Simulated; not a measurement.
SrZrO3 (cubic perovskite): zone-centre phonons and dielectric response

Perturbation theory with PBEsol on the PBEsol cell, ground state and force constants on a 6×6×6 mesh. (Simulation; spin polarisation is off.)

Space group Pm-3m (No. 221), cubic; conventional cell a = 4.130 Å, 14.09 Å³ an atom. Sr is surrounded by 12 O at 2.92 Å; Zr is surrounded by 6 O at 2.06 Å; O is surrounded by 2 Zr at 2.06 Å and 4 Sr at 2.92 Å.

```
Sr Zr O
1.0
     4.12994    0.00000    0.00000
     0.00000    4.12994    0.00000
     0.00000    0.00000    4.12994
Sr Zr O
1 1 3
Direct
  0.00000 0.00000 0.00000
  0.50000 0.50000 0.50000
  0.50000 0.50000 0.00000
  0.50000 0.00000 0.50000
  0.00000 0.50000 0.50000
```

Optical modes without the longitudinal term (negative means imaginary):
```csv
ω (cm⁻¹),degeneracy,"IR intensity, summed over the level ((D/Å)²/amu)"
-85,3,48.21
87,3,0.00
191,3,37.39
566,3,78.74
```

One optical level at Γ is imaginary (85i cm⁻¹, printed negative), so this structure is unstable at this level. Of the real levels 2 are infrared active, the strongest at 566 cm⁻¹.

The electronic dielectric tensor ε∞ is 4.63 in all directions. Born charges, averaged over directions: Sr +2.57, Zr +6.00, O -2.86 e.

For comparison, on the r2SCAN cell the mean ε∞ is 4.20 with r2SCAN (ground state on 6×6×6; least gap 3.90 eV), 4.57 with PBE (ground state on 6×6×6; least gap 3.36 eV).

Cost: 8 timed runs behind this needed 2.4 to 53 s of wall time each (median 9 s), on 2 threads of AMD EPYC 7R13 (Zen 3). Of these: PBE band structure (5 atoms), 2.4 s; PBEsol relaxation (5 atoms), 7.6 s; r2SCAN relaxation (5 atoms), 8.7 s; PBEsol phonon run, 53 s. The times give a sense of scale, and aren't a controlled comparison. The hosts were shared with other jobs. The program was a development build.
